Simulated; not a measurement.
An unnamed-code input:

```yaml
crystal:
  lattice:
    - [4.6250908702, 0.0, 0.0]
    - [0.0, 4.6250908702, 0.0]
    - [0.0, 0.0, 4.6250908702]
  atoms:
    - { symbol: Rb, position: [0.0, 0.0, 0.0] }
hamiltonian:
  xc: hse06
  pseudopotentials:
    kind: paw
    paw:
      Rb: "pseudopotentials/Rb.paw"
basis:
  ecutwfc: 420
  fft_grid_basis: typed
kpoints:
  mp_grid: { grid: [4, 4, 4], shift: [0, 0, 0] }
magnetization:
  spin_polarized: false
scf:
  occupations: { method: fermi_dirac, width: 0.1 }
```

and its output:

```
Engine: dft, x86_64-unknown-linux-gnu
Pseudopotentials: kind: paw
Pseudopotential: Rb, paw, valence charge 9, recommended cutoff 420 eV (normal) 
Functional definition: HSE06
  parameter a = 0.25
  parameter omega = 0.11/bohr
  exchange = pbe_x - a*pbe_x_sr(omega) + a*exact_x_sr(omega)
  correlation = pbe_c
Crystal: 1 atoms, lattice volume = 98.937 Å³
Basis set: ecut = 420 eV, 1935 PW (Γ)
Bands: 9, of which v1, the nominal top of the filled ones, is band 5 counted from 1 (4 counted from 0)
Symmetry: 48 space group operations
Space group: Pm-3m (ITA 221), of the structure as read, at distance tolerance 4.6e-5 Å
k-points: 10 of 64
Non-local potential: Rb, projectors of the file, l = 0: 3, l = 1: 2, l = 2: 2
PAW form: soft (Blöchl's): semilocal exchange-correlation on the pseudo side does not see the compensation charge
PAW frozen core: Rb, regenerated for the run's functional, and the local potential with it (the file was generated under x = pbe(κ = 0.804, μ = 0.2195149727645171), c = pbe(β = 0.06672455060314922))
PAW one-centre angular grid: Rb, 110 points (default); XC on 64 Gauss nodes
Initial density: superposition of atomic densities (neutral atoms: chi_scale 0, normalization atom), corrected by the library's trained network
Initial wavefunctions: pseudopotential atomic-orbital guess
Functional: x = pbe(κ = 0.804, μ = 0.2195149727645171), c = pbe(β = 0.06672455060314922), warm-up for x = pbe(κ = 0.804, μ = 0.2195149727645171) + 0.25 (exact − pbe) at short range (hse, ω = 0.20786987370883472 Å⁻¹), c = pbe(β = 0.06672455060314922); HSE06 as pw.x's `hse` composes it (authors' and Libxc's form: `xc: wpbeh`)
SCF iter   1: F=—  HF=-3267.276183 eV  |F-HF|=—  |Δ(HF+E_count)|=         —  Δρ=6.12e-4  dr2=4.17e-4  ethr=1.77e-3  ⟨swp⟩=10.8  Hψ=536  notcnv=0
SCF iter   2: F=—  HF=-3267.276355 eV  |F-HF|=—  |Δ(HF+E_count)|=   1.72e-4  Δρ=3.26e-4  dr2=1.01e-4  ethr=4.63e-6  ⟨swp⟩=3.9  Hψ=203  notcnv=0
iter 3 solved again at ethr=1.42e-8 eV; its pass at ethr=1.12e-6 eV (dr2=1.28e-6 eV) is discarded
SCF iter   3: F=—  HF=-3267.276394 eV  |F-HF|=—  |Δ(HF+E_count)|=   3.89e-5  Δρ=5.26e-5  dr2=2.06e-6  ethr=1.42e-8  ⟨swp⟩=3.6  Hψ=345  notcnv=0
eigensolver tolerance schedule calibrated: the retry pair's looser diagonalisation under-reported the residual by θ = 0.38 (0.20/decade); ethr = c·dr2/N_el runs at the constant in force after the calibration composes with the one it found (an armed cap, an earlier calibration), c = 2.5e-2
SCF iter   4: F=—  HF=-3267.276394 eV  |F-HF|=—  |Δ(HF+E_count)|=   6.47e-7  Δρ=1.62e-5  dr2=1.57e-7  ethr=5.68e-9  ⟨swp⟩=3.0  Hψ=193  notcnv=0
SCF iter   5: F=—  HF=-3267.276394 eV  |F-HF|=—  |Δ(HF+E_count)|=   1.95e-7  Δρ=6.38e-6  dr2=2.11e-8  ethr=4.33e-10  ⟨swp⟩=3.6  Hψ=201  notcnv=0
SCF iter   6: F=—  HF=-3267.276394 eV  |F-HF|=—  |Δ(HF+E_count)|=   6.44e-9  Δρ=1.67e-6  dr2=1.28e-9  ethr=5.81e-11  ⟨swp⟩=3.0  Hψ=185  notcnv=0
SCF iter   7: F=-3267.276394 eV  HF=-3267.276394 eV  |F-HF|=4.09e-12  |Δ(HF+E_count)|=  3.38e-10  Δρ=1.42e-7  dr2=1.34e-11  ethr=3.53e-12  ⟨swp⟩=3.2  Hψ=194  notcnv=0
SCF 1 converged in 7 iterations: F = -3267.276394 eV  dr2 = 1.34e-11
Initial density: handed on by an earlier stage of this run
Initial wavefunctions: those handed on with the density
Functional: x = pbe(κ = 0.804, μ = 0.2195149727645171) + 0.25 (exact − pbe) at short range (hse, ω = 0.20786987370883472 Å⁻¹), c = pbe(β = 0.06672455060314922); HSE06 as pw.x's `hse` composes it (authors' and Libxc's form: `xc: wpbeh`)
Exchange kernel: α = 0.2500, screened, ω = 0.2079 Å⁻¹, Wigner–Seitz truncation, v(0) = 1043.3963 eV·Å³, q-mesh 4×4×4, nearest image of the exchange supercell L = 18.50 Å, pair-density grid 20×20×20, without the augmentation charges, whose exchange is taken in its separable form by FFT convolution over the k-point mesh (sized by the pseudopotential files, 32×32×32 at the most), smooth part of the exact exchange by density-matrix convolution
Frozen-core exchange: fock
iter 1 solved again at ethr=9.24e-7 eV; its pass at ethr=1.00e-1 eV (dr2=3.36e-4 eV) is discarded
SCF iter   1: F=—  HF=-3269.738347 eV  |F-HF|=—  |Δ(HF+E_count)|=         —  Δρ=7.37e-4  dr2=4.48e-4  ethr=9.24e-7  ⟨swp⟩=7.4  Hψ=606  notcnv=0
SCF iter   2: F=—  HF=-3269.738395 eV  |F-HF|=—  |Δ(HF+E_count)|=   4.81e-5  Δρ=3.62e-4  dr2=1.36e-4  ethr=9.24e-7  ⟨swp⟩=2.4  Hψ=145  notcnv=0
SCF iter   3: F=—  HF=-3269.738418 eV  |F-HF|=—  |Δ(HF+E_count)|=   2.27e-5  Δρ=1.32e-5  dr2=5.71e-5  ethr=2.64e-7  ⟨swp⟩=2.8  Hψ=152  notcnv=0
SCF iter   4: F=—  HF=-3269.739013 eV  |F-HF|=—  |Δ(HF+E_count)|=   5.95e-4  Δρ=7.41e-5  dr2=9.87e-6  ethr=5.14e-10  ⟨swp⟩=6.2  Hψ=415  notcnv=0
SCF iter   5: F=—  HF=-3269.739013 eV  |F-HF|=—  |Δ(HF+E_count)|=   3.47e-8  Δρ=1.10e-5  dr2=1.34e-6  ethr=5.14e-10  ⟨swp⟩=3.7  Hψ=213  notcnv=0
SCF iter   6: F=-3269.739022 eV  HF=-3269.739022 eV  |F-HF|=1.40e-8  |Δ(HF+E_count)|=   9.85e-6  Δρ=1.02e-5  dr2=2.75e-7  ethr=2.93e-10  ⟨swp⟩=4.8  Hψ=296  notcnv=0  defer=1
SCF 2 stopped early in 6 iterations: F = -3269.739022 eV  dr2 = 2.75e-7
hybrid outer 1: dexx = +6.935e-4 eV, tail = 1.04e-6 eV
Exchange kernel: α = 0.2500, screened, ω = 0.2079 Å⁻¹, Wigner–Seitz truncation, v(0) = 1043.3963 eV·Å³, q-mesh 4×4×4, nearest image of the exchange supercell L = 18.50 Å, pair-density grid 20×20×20, without the augmentation charges, whose exchange is taken in its separable form by FFT convolution over the k-point mesh (sized by the pseudopotential files, 32×32×32 at the most), smooth part of the exact exchange by density-matrix convolution
Frozen-core exchange: fock
SCF iter   1: F=—  HF=-3269.739026 eV  |F-HF|=—  |Δ(HF+E_count)|=         —  Δρ=6.28e-6  dr2=2.13e-8  ethr=5.76e-8  ⟨swp⟩=3.9  Hψ=231  notcnv=0
iter 2 solved again at ethr=1.83e-11 eV; its pass at ethr=2.26e-10 eV (dr2=1.65e-9 eV) is discarded
SCF iter   2: F=-3269.739026 eV  HF=-3269.739026 eV  |F-HF|=7.73e-12  |Δ(HF+E_count)|=   2.13e-9  Δρ=2.32e-6  dr2=2.54e-9  ethr=1.83e-11  ⟨swp⟩=2.1  Hψ=340  notcnv=0
SCF 3 converged in 2 iterations: F = -3269.739026 eV  dr2 = 2.54e-9
hybrid outer 2: dexx = +1.043e-8 eV, tail = 6.40e-9 eV, Δε = 4.52e-4 eV (about 4.69e-5 eV left of the loop's levels)
hybrid SCF converged: 2 outer / 8 inner (+7 warm-up), last move |dexx| = 1.04e-8 eV, tail = 6.40e-9 eV
Stability not checked: this state was not tested for a lower state beside it, because the functional holds exact exchange (a hybrid, or Hartree-Fock), whose exchange loop this test does not read (fock_operator; see scf.lower_state_search)
Free energy (F): -3269.739026 eV
Frozen-core exchange: fock
Harris-Foulkes:  -3269.739026 eV  (|F-HF|=7.73e-12)
Internal energy: -3269.717438 eV  (E = F + TS)
E sigma→0 (E₀):  -3269.728232 eV
Entropy (-TS):   -0.021589 eV (-21.589 meV/atom)
Fermi energy:    1.892385 eV
--- Per-component energies (eV) ---
  E_band       = -136.407234
  E_kinetic    = 190.761970
  E_local      = -736.838402  (includes V_loc(G=0)·N_el)
  E_nonlocal   = 172.994866
  E_hartree    = 211.034965
  E_xc         = -103.841228
  E_vxc        = -107.928545  (∫ρ·V_xc dr)
  E_exx        = -19.328130  (= α·E_x^exact, valence–valence)
  E_paw        = -2626.372668  (= ΣΔE_a)
  E_vpaw       = -38.811370  (= ΣTr[D̂ρ^β])
  E_aug_tail   = -0.000001  (compensation charges beyond the density's cutoff)
  E_ewald      = -357.759706
  E_core_change = -0.369102  (= ΣΔE_core)
  E_smearing   = -0.021589  (= −TS)
  E_closure    = 0.000000  (closes the sum)
  Σ components = -3269.739026   (vs F -3269.739026, Δ=-4.55e-13)
--- Band table (eV; the first three rows and the last of 10) ---
  k-point 0: bands = ["-29.9861", "-12.8374", "-12.8374", "-12.8374", "-0.5004", "4.3414", "4.3414"]
  k-point 1: bands = ["-29.9838", "-12.8990", "-12.8323", "-12.8323", "0.1217", "3.6777", "4.6102"]
  k-point 2: bands = ["-29.9815", "-12.9591", "-12.8272", "-12.8272", "1.5367", "1.9590", "4.9714"]
  k-point 9: bands = ["-29.9726", "-12.9274", "-12.9274", "-12.9274", "3.7516", "3.7516", "3.7516"]
  guard bands above this table: 2 of the run's 9 bands. The solve was not asked for them (output.publish_guard_bands: true or output.eigenvalues: true publishes all)
```

Launched by

```sh
dft run input.yaml --threads 4 --pin off --max-ram 8192MiB --backend cpu --events-out ev --progress --plain --runs-dir out
```

On 4 threads of Intel(R) Xeon(R) 6975P-C (Granite Rapids) (shared host) this took about 2.5 s of wall time and 7.4 s of CPU time, with 0.98 GiB at the peak.
